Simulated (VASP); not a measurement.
# AlGaN2 (R3m) in VASP: a series of runs

The runs below take AlGaN2 through single point, relaxation of cell and atoms, with PBE.

Everything below comes from runs of VASP 6.6.1. Logs are shortened: lines on timing, memory, paths and dates and some standing lists are left out, and cuts for length are marked.

### Step 1. The structure

Symmetry: R3m, No. 160, trigonal system. The conventional cell has a = 3.165 Å, b = 3.165 Å, c = 15.504 Å, α = 90.00°, β = 90.00°, γ = 120.00°. Al (site symmetry 3m) is surrounded by 4 N at 1.90 to 1.92 Å. Ga (site symmetry 3m) is surrounded by 4 N at 1.95 to 1.98 Å. N (site symmetry 3m) is surrounded by 3 Al at 1.92 Å and 1 Ga at 1.98 Å. Around N (site symmetry 3m) lie 1 Al at 1.90 Å and 3 Ga at 1.95 Å.

The cell was built by a generator and needn't be a form met in nature.

### Step 2. Single point, PBE

File INCAR:

```
SYSTEM = AlGaN2
  PREC = Accurate
  ENCUT = 520
  EDIFF = 1E-7
  ISMEAR = -1
  SIGMA = 0.02
  LREAL = .FALSE.
  LASPH = .TRUE.
  NELM = 60
  ALGO = Fast
  ISIF = 2
  LWAVE = .FALSE.
  LCHARG = .FALSE.
  GGA = PE
  NBANDS = 21
```

File KPOINTS:

```
regular mesh
0
G
  10 10 10
  0 0 0
```

File POSCAR:

```
AlGaN2
1.0
    1.5825154789      0.9136657377      5.1680135803
   -1.5825154789      0.9136657377      5.1680135803
    0.0000000000     -1.8273314754      5.1680135803
Al Ga N
1 1 2
Direct
    1.0002692324      0.0002692324      0.0002692324
    0.4998172926      0.4998172926      0.4998172926
    0.3721375393      0.3721375393      0.3721375393
    0.8777759357      0.8777759357      0.8777759357
```

Potentials or basis: VASP PAW PBE potentials, release 64 (Al, Ga_d, N).

On the command line:

```bash
$ cat potpaw_PBE.64/Al/POTCAR potpaw_PBE.64/Ga_d/POTCAR potpaw_PBE.64/N/POTCAR > POTCAR
$ mpirun -np 1 vasp_std > vasp.out
```

OUTCAR:

```text
SYSTEM = AlGaN2
   PREC = Accurate
   ENCUT = 520
   EDIFF = 1E-7
   ISMEAR = -1
   LREAL = .FALSE.
   LASPH = .TRUE.
   NELM = 60
   ISIF = 2
   GGA = PE

 ion  position               nearest neighbor table
   1  0.000  0.000  0.000-   4 1.90   3 1.92   3 1.92   3 1.92
   2  0.500  0.500  0.500-   4 1.95   4 1.95   4 1.95   3 1.98
   3  0.372  0.372  0.372-   1 1.92   1 1.92   1 1.92   2 1.98
   4  0.878  0.878  0.878-   1 1.90   2 1.95   2 1.95   2 1.95

  LATTYP: Found a trigonal (rhomboedric) cell.
 ALAT       =     5.4815604245
 COS(alpha) =     0.8333069407

  Lattice vectors:

 A1 = (   1.5825154789,   0.9136657377,   5.1680135803)
 A2 = (  -1.5825154789,   0.9136657377,   5.1680135803)
 A3 = (   0.0000000000,  -1.8273314754,   5.1680135803)

Analysis of symmetry for initial positions (statically):
=====================================================================
 Subroutine PRICEL returns:
 Original cell was already a primitive cell.

 Routine SETGRP: Setting up the symmetry group for a
 trigonal (rhombohedral) supercell.

 Subroutine GETGRP returns: Found  6 space group operations
 (whereof  6 operations were pure point group operations)
 out of a pool of 12 trial point group operations.

The static configuration has the point symmetry C_3v.

Analysis of symmetry for dynamics (positions and initial velocities):
=====================================================================
 Subroutine PRICEL returns:
 Original cell was already a primitive cell.

 Routine SETGRP: Setting up the symmetry group for a
 trigonal (rhombohedral) supercell.

 Subroutine GETGRP returns: Found  6 space group operations
 (whereof  6 operations were pure point group operations)
 out of a pool of 12 trial point group operations.

The dynamic configuration has the point symmetry C_3v.

 Subroutine INISYM returns: Found  6 space group operations
 (whereof  6 operations are pure point group operations),
 and found     1 'primitive' translations

----------------------------------------------------------------------------------------

                                     Primitive cell

  volume of cell :      44.8343

  direct lattice vectors                    reciprocal lattice vectors
     1.582515479  0.913665738  5.168013580     0.315952676  0.182415362  0.064499315
    -1.582515479  0.913665738  5.168013580    -0.315952676  0.182415362  0.064499315
     0.000000000 -1.827331475  5.168013580     0.000000000 -0.364830725  0.064499315

  length of vectors
     5.481560424  5.481560424  5.481560424     0.370488353  0.370488353  0.370488353

  position of ions in fractional coordinates (direct lattice)
     0.000269232  0.000269232  0.000269232
     0.499817293  0.499817293  0.499817293
     0.372137539  0.372137539  0.372137539
     0.877775936  0.877775936  0.877775936

  ion indices of the primitive-cell ions
   primitive index   ion index
                 1           1
                 2           2
                 3           3
                 4           4

----------------------------------------------------------------------------------------

 KPOINTS: regular mesh

Automatic generation of k-mesh.
 Grid dimensions read from file:
 generate k-points for:   10   10   10

 Generating k-lattice:

  Cartesian coordinates                     Fractional coordinates (reciprocal lattice)
     0.031595268  0.018241536  0.006449931     0.100000000  0.000000000 -0.000000000
    -0.031595268  0.018241536  0.006449931     0.000000000  0.100000000 -0.000000000
     0.000000000 -0.036483072  0.006449931    -0.000000000 -0.000000000  0.100000000

  Length of vectors
     0.037048835  0.037048835  0.037048835

  Shift w.r.t. Gamma in fractional coordinates (k-lattice)
     0.000000000  0.000000000  0.000000000

 Subroutine IBZKPT returns following result:
 ===========================================

 Found    116 irreducible k-points:

 Following reciprocal coordinates:
            Coordinates               Weight
  0.000000  0.000000  0.000000      1.000000
  0.100000  0.000000  0.000000      6.000000
  0.200000  0.000000  0.000000      6.000000
  0.300000  0.000000  0.000000      6.000000
  0.400000  0.000000  0.000000      6.000000
  0.500000  0.000000  0.000000      3.000000
[... 16 lines left out ...]
  0.300000  0.300000  0.000000      6.000000
  0.400000  0.300000  0.000000     12.000000
 [... further k-points ...]
   k-points           NKPTS =    116   k-points in BZ     NKDIM =    116   number of bands    NBANDS=     21
   number of dos      NEDOS =    301   number of ions     NIONS =      4
   total plane-waves  NPLWV =  74088
   dimension x,y,z NGX =    42 NGY =   42 NGZ =   42
   dimension x,y,z NGXF=    84 NGYF=   84 NGZF=   84
   ions per type =               1   1   2
   NGX,Y,Z   is equivalent  to a cutoff of  12.74, 12.74, 12.74 a.u.
   NGXF,Y,Z  is equivalent  to a cutoff of  25.48, 25.48, 25.48 a.u.
 SYSTEM =  AlGaN2
   PREC   = accura    normal or accurate (medium, high low for compatibility)
   ISTART =      0    job   : 0-new  1-cont  2-samecut
   ICHARG =      2    charge: 1-file 2-atom 10-const
   ISPIN  =      1    spin polarized calculation?
   LNONCOLLINEAR =      F non collinear calculations
   LSORBIT =      F    spin-orbit coupling
   LASPH  =      T    aspherical Exc in radial PAW
   ENCUT  =  520.0 eV  38.22 Ry    6.18 a.u.  10.19 10.19 10.19*2*pi/ulx,y,z
   NELM   =     60;   NELMIN=  2; NELMDL= -5     # of ELM steps
   EDIFF  = 0.1E-06   stopping-criterion for ELM
   LREAL  =      F    real-space projection
   EDIFFG = 0.1E-05   stopping-criterion for IOM
   NSW    =      0    number of steps for IOM
   IBRION =     -1    ionic relax: 0-MD 1-quasi-New 2-CG
   NFREE  =      0    steps in history (QN), initial steepest desc. (CG)
   ISIF   =      2    stress and relaxation
   ISYM   =      2    0-nonsym 1-usesym 2-fastsym
   POTIM  = 0.5000    time-step for ionic-motion
   TEBEG  =    0.0;   TEEND  =   0.0 temperature during run
   PSTRESS=    0.0 pullay stress
   NELECT =      26.0000    total number of electrons
   NUPDOWN=      -1.0000    fix difference up-down
   EMIN   =  10.00;   EMAX   =-10.00  energy-range for DOS
   EFERMI =   0.00;   METHOD = LEGACY
   ISMEAR =    -1;   SIGMA  =   0.02  broadening in eV -4-tet -1-fermi 0-gaus
   EFERMI_NEDOS =   21; number of points for ismear=-14 and -15
   IALGO  =     68    algorithm
   IMIX   =      4    mixing-type and parameters
     AMIX     =   0.40;   BMIX     =  1.00
     AMIX_MAG =   1.60;   BMIX_MAG =  1.00
  volume/ion in A,a.u.               =      11.21        75.64
  Fermi-wavevector in a.u.,A,eV,Ry     =   1.365199  2.579852 25.358098  1.863768
  Thomas-Fermi vector in A             =   2.491448
   LORBIT       =      0    0 simple, 1 ext, 2 COOP (PROOUT), +10 PAW based schemes
   GGA     = PE    functional components
   LHFCALC =     F    Hartree Fock is set to
   AEXX    =    0.0000 exact exchange contribution
   IVDW    =     0    specifies the selected vdW correction
   LEPSILON=     F    determine dielectric tensor
   LRPA    =     F    only Hartree local field effects (RPA)
 non-spin polarized calculation
 RMM-DIIS sequential band-by-band and
  energy-cutoff  :      520.00
  volume of cell :       44.83
 maximum number of plane-waves:      1230
 NGX is ok and might be reduce to    42
   NGX = 21   NGY = 21   NGZ = 21

 number of electron      25.9999996 magnetization

 Free energy of the ion-electron system (eV)
  ---------------------------------------------------
  ext. energy  EPLUGINS =         0.00000000
  ---------------------------------------------------
  free energy    TOTEN  =       -26.97613270 eV

  energy without entropy =      -26.97613270  energy(sigma->0) =      -26.97613270

 E-fermi :   5.9601     XC(G=0): -11.1993

 val. band max:        5.4948855946   @ k =   0.0000   0.0000   0.0000
 cond. band min:       8.0152075004   @ k =   0.0000   0.0000   0.0000
 fundamental gap:      2.5203219058
 Fermi energy:         5.9600508469

 k-point     1 :       0.0000    0.0000    0.0000
  band No.  band energies     occupation
      1      -9.9510      2.00000
      2      -8.7672      2.00000
      3      -7.6566      2.00000
      4      -7.6566      2.00000
      5      -7.4037      2.00000
      6      -7.4037      2.00000
[... 13 lines left out ...]
     20      16.6023      0.00000
     21      16.6524      0.00000

 k-point     2 :       0.1000    0.0000    0.0000
  band No.  band energies     occupation
      1      -9.8413      2.00000
      2      -8.7362      2.00000
      3      -7.6390      2.00000
      4      -7.6388      2.00000
      5      -7.4169      2.00000
      6      -7.4042      2.00000
[... 13 lines left out ...]
     20      16.8306      0.00000
     21      16.9437      0.00000

 k-point     3 :       0.2000    0.0000    0.0000
  band No.  band energies     occupation
      1      -9.5509      2.00000
      2      -8.6543      2.00000
      3      -7.5954      2.00000
      4      -7.5727      2.00000
      5      -7.4350      2.00000
      6      -7.4022      2.00000
[... 13 lines left out ...]
     20      17.0691      0.00000
     21      17.4206      0.00000
[... 457 lines left out ...]
 k-point    23 :       0.3000    0.3000    0.0000
  band No.  band energies     occupation
      1      -9.2080      2.00000
      2      -8.4947      2.00000
      3      -7.5507      2.00000
      4      -7.5099      2.00000
      5      -7.3880      2.00000
      6      -7.3094      2.00000
[... 13 lines left out ...]
     20      16.8426      0.00000
     21      18.6286      0.00000

 k-point    24 :       0.4000    0.3000    0.0000
  band No.  band energies     occupation
      1      -9.0806      2.00000
      2      -8.3780      2.00000
      3      -7.5493      2.00000
      4      -7.5071      2.00000
      5      -7.3925      2.00000
      6      -7.1122      2.00000
[... 13 lines left out ...]
     20      16.8556      0.00000
     21      18.5511      0.00000

 [... further k-points ...]

------------------------ aborting loop because EDIFF is reached ----------------------------------------

  FORCE on cell =-STRESS in cart. coord.  units (eV):
  Direction    XX          YY          ZZ          XY          YZ          ZX
  --------------------------------------------------------------------------------------
  -------------------------------------------------------------------------------------
  Total       -0.0313717     -0.0313717     -0.0176943      0.0000000     -0.0000000      0.0000000
  in kB       -1.1210848     -1.1210848     -0.6323152      0.0000000     -0.0000000      0.0000000
  external PRESSURE =      -0.9581616 kB  Pullay stress =       0.0000000 kB

 VOLUME and BASIS-vectors are now :
 -----------------------------------------------------------------------------
  energy-cutoff  :      520.00
  volume of cell :       44.83
      direct lattice vectors                 reciprocal lattice vectors
     1.582515479  0.913665738  5.168013580     0.315952676  0.182415362  0.064499315
    -1.582515479  0.913665738  5.168013580    -0.315952676  0.182415362  0.064499315
     0.000000000 -1.827331475  5.168013580     0.000000000 -0.364830725  0.064499315

 POSITION                                       TOTAL-FORCE (eV/Angst)
 -----------------------------------------------------------------------------------
      0.00000      0.00000      0.00417         0.000000     -0.000000     -0.005188
      0.00000      0.00000      7.74919         0.000000     -0.000000      0.004551
      0.00000      0.00000      5.76964         0.000000     -0.000000     -0.017976
      0.00000      0.00000     13.60907         0.000000      0.000000      0.018612
 -----------------------------------------------------------------------------------
    total drift:                               -0.000000     -0.000000      0.000055

  FREE ENERGIE OF THE ION-ELECTRON SYSTEM (eV)
  ---------------------------------------------------
  free  energy   TOTEN  =       -26.9761326970 eV

  energy  without entropy=      -26.9761326970  energy(sigma->0) =      -26.97613270
```

Wall time 6.8 min (1 thread of Intel Xeon Platinum 8559C (Emerald Rapids), shared host); peak memory 0.32 GiB.

Results:

* Free energy: -26.9761 eV
* Pressure: -0.1 GPa
* Largest force: 0.019 eV/Å
* Band gap on the k mesh: 2.52 eV, direct

Forces in eV/Å, atoms in the order of the input:
```
Al   0.000  0.000 -0.005
Ga   0.000  0.000  0.005
N    0.000  0.000 -0.018
N    0.000  0.000  0.019
```

### Step 3. Relaxation of cell and atoms, PBE

This run uses another cell than the first one, of 9.06 Å³/atom, 0.808 times its volume.

File INCAR:

```
PREC = Accurate ; ENCUT = 600
EDIFF = 1E-7 ; ISMEAR = -1
SIGMA = 0.02 ; LREAL = F
LASPH = T ; NELM = 80
ALGO = Normal ; ISIF = 3
LWAVE = F ; LCHARG = F
GGA = PE ; IBRION = 2
NSW = 80 ; EDIFFG = -0.005
```

File KPOINTS:

```
Automatic mesh
0
Gamma
  10 10 10
```

File POSCAR:

```
AlGaN2
1.0
    1.4740212775      0.8510265814      4.8141333333
   -1.4740212775      0.8510265814      4.8141333333
    0.0000000000     -1.7020531628      4.8141333333
Al Ga N
1 1 2
Direct
    1.0000000000      0.0000000000      0.0000000000
    0.5000000000      0.5000000000      0.5000000000
    0.3750000000      0.3750000000      0.3750000000
    0.8750000000      0.8750000000      0.8750000000
```

Potentials or basis: VASP PAW PBE potentials, release 64 (Al, Ga_d, N).

On the command line:

```bash
$ cat potpaw_PBE.64/Al/POTCAR potpaw_PBE.64/Ga_d/POTCAR potpaw_PBE.64/N/POTCAR > POTCAR
$ mpirun -np 1 vasp_std > vasp.out
```

Run time: 23 min. Hardware: 1 thread of Intel Xeon Platinum 8559C (Emerald Rapids), shared host; peak memory 0.35 GiB.

The run converged. Its results:

```
Free energy                            : -26.9708 eV
Relaxed volume                         : 11.20 Å³/atom
Relaxed cell                           : a = 5.481 Å, b = 5.481 Å, c = 5.481 Å, α = 33.56°, β = 33.56°, γ = 33.56°
Space group after relaxing (to 0.05 Å) : R3m (No. 160)
Energy gained by relaxing              : 352.4 meV/atom
Ionic steps                            : 11
Pressure after relaxing                : 0.0 GPa
Band gap on the k mesh                 : 2.52 eV, direct
```

Step by step:
| step | energy change (eV) | largest force (eV/Å) | pressure (GPa) | volume (Å³) |
| --- | --- | --- | --- | --- |
| 1 | 0.0000 | 1.6611 | 60.63 | 36.23 |
| 2 | -0.0770 | 0.5416 | -27.11 | 57.35 |
| 3 | -1.4066 | 0.1447 | -1.72 | 45.25 |
| 4 | -1.4089 | 0.1480 | -0.43 | 44.92 |
| 5 | -1.4090 | 0.1497 | 0.32 | 44.74 |
| 6 | -1.4096 | 0.0552 | 0.26 | 44.75 |
| 7 | -1.4096 | 0.0280 | 0.27 | 44.74 |
| 8 | -1.4097 | 0.0042 | -0.15 | 44.85 |
| 9 | -1.4097 | 0.0075 | 0.00 | 44.81 |
| 10 | -1.4097 | 0.0064 | -0.03 | 44.81 |
| 11 | -1.4097 | 0.0010 | 0.00 | 44.81 |

Final structure:
```
CELL_PARAMETERS angstrom
1.58220 0.91348 5.16745
-1.58220 0.91348 5.16745
0.00000 -1.82697 5.16745
ATOMIC_POSITIONS crystal
Al 0.00026 0.00026 0.00026
Ga 0.49983 0.49983 0.49983
N 0.37209 0.37209 0.37209
N 0.87783 0.87783 0.87783
```

Levels at points of the mesh, in eV from the valence-band top:
| k point | band 9 | band 10 | band 11 | band 12 | band 13 | band 14 | band 15 | band 16 | band 17 |
| --- | --- | --- | --- | --- | --- | --- | --- | --- | --- |
| (0.00, 0.00, 0.00) | -0.98 | -0.98 | -0.16 | 0.00 | 0.00 | 2.52 | 5.78 | 8.93 | 10.39 |
| (0.50, 0.00, 0.00) | -5.00 | -3.02 | -2.64 | -1.75 | -1.55 | 5.38 | 5.63 | 7.68 | 9.08 |
| (0.50, 0.50, 0.00) | -5.40 | -2.33 | -2.33 | -0.87 | -0.82 | 3.23 | 5.31 | 7.50 | 9.13 |
| (0.50, 0.50, 0.50) | -3.12 | -0.87 | -0.87 | -0.17 | -0.17 | 4.55 | 5.28 | 9.10 | 9.94 |

Caveat: the volume moved by over 15 % at a fixed basis, so the end points are rough.

### Step 4. Single point, PBE

This run uses another cell than the first one, of 10.90 Å³/atom, 0.972 times its volume.

File INCAR:

```
ALGO = Fast
EDIFF = 1E-7
ENCUT = 520
GGA = PE
ISIF = 2
ISMEAR = -1
LASPH = T
LCHARG = T
LELF = T
LREAL = F
LVHAR = T
LWAVE = F
NBANDS = 21
NELM = 60
PREC = Accurate
SIGMA = 0.02
```

File KPOINTS:

```
k-points
0
Gamma
  10 10 10
```

File POSCAR:

```
AlGaN2
1.0
    1.5677238945      0.9051258125      5.1201613487
   -1.5677238945      0.9051258125      5.1201613487
    0.0000000000     -1.8102516250      5.1201613487
Al Ga N
1 1 2
Direct
    1.0002576468      0.0002576468      0.0002576468
    0.4997971944      0.4997971944      0.4997971944
    0.3723428201      0.3723428201      0.3723428201
    0.8776023387      0.8776023387      0.8776023387
```

On the command line:

```bash
$ cat potpaw_PBE.64/Al/POTCAR potpaw_PBE.64/Ga_d/POTCAR potpaw_PBE.64/N/POTCAR > POTCAR
$ mpirun -np 1 vasp_std > vasp.out
```

Run time: 3 min. Hardware: 1 thread of Intel Xeon Platinum 8559C (Emerald Rapids), shared host; peak memory 0.31 GiB.

The run converged. Its results:

```
Free energy            : -26.9554 eV
Pressure               : 5.3 GPa
Largest force          : 0.093 eV/Å
Band gap on the k mesh : 2.72 eV, direct
```

Forces in eV/Å, atoms in the order of the input:
```
Al   0.000  0.000  0.009
Ga   0.000  0.000 -0.008
N    0.000  0.000 -0.093
N    0.000  0.000  0.091
```

Levels at points of the mesh, in eV from the valence-band top:
```
           k point  band 10  band 11  band 12  band 13  band 14  band 15  band 16  band 17
(0.00, 0.00, 0.00)    -1.02    -0.17     0.00     0.00     2.72     5.98     9.09    10.53
(0.50, 0.00, 0.00)    -3.11    -2.71    -1.81    -1.59     5.43     5.71     7.95     9.26
(0.50, 0.50, 0.00)    -2.41    -2.41    -0.90    -0.85     3.24     5.52     7.66     9.27
(0.50, 0.50, 0.50)    -0.91    -0.91    -0.17    -0.17     4.75     5.47     9.31    10.10
```

### Step 5. The runs side by side

| task | cell | cutoff (eV) | gap on the mesh (eV) | pressure (GPa) | largest force (eV/Å) |
| --- | --- | --- | --- | --- | --- |
| single point | R3m, 11.21 Å³/atom | 520 | 2.52 | -0.1 | 0.02 |
| relaxation of cell and atoms | relaxed | 600 | 2.52 | 0.0 | - |
| single point | R3m, 10.9 Å³/atom | 520 | 2.72 | 5.3 | 0.09 |

Alike in all rows: level PBE; potentials or basis VASP PAW PBE potentials, release 64 (Al, Ga_d, N); no spin polarisation; k mesh 10 × 10 × 10; smearing fermi-dirac 0.02 eV.

Caveats: the volume moved by over 15 % at a fixed basis, so the end points are rough (some runs).

Total energies depend on the potentials used, so only differences within one code and one set of settings carry meaning.
